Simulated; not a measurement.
# Structure relaxation of ReAu₂

Level of theory: DFT PBE, scalar-relativistic, plane waves, PAW. Cutoff 420 eV, Γ-centred k mesh, Gaussian smearing, no spin polarisation in the final step.

This is the end of a relaxation of cell and atoms.

```xyz
3
Lattice="4.8103 0.0000 0.0000 0.0000 4.8103 0.0000 0.0000 0.0000 2.6691" Properties=species:S:1:pos:R:3 pbc="T T T"
Re    0.0000    0.0000    0.0000
Au    0.0000    2.4051    1.3346
Au    2.4051    0.0000    1.3346
```

The zero of energy is the elements' standard structures at the same level; no fitted shifts are applied.

(1) What space group does it have?

(2) What is its formation energy per atom?

(3) Is it a metal?

Answers

(1) P4/mmm (No. 123). Conventional cell: a = 4.810 Å, c = 2.669 Å. Around Re lie 2 Re at 2.67 Å and 8 Au at 2.75 Å; Au has 2 Au at 2.67 Å, 4 Re at 2.75 Å and 4 Au at 3.40 Å.

(2) 0.61 eV/atom.

(3) Yes, bands cross the Fermi level on the 10×10×18 mesh.

The final run used a 10×10×18 mesh on its 3-atom cell and 0.10 eV smearing. For metals, differences of a few meV/atom aren't resolved. Spin–orbit coupling is left out. The cell came from a trial start, so ReAu₂ may not exist in this structure.

Cost: 3 runs of about 2.5 core-minutes in all, on Arm Neoverse V2 (shared hosts).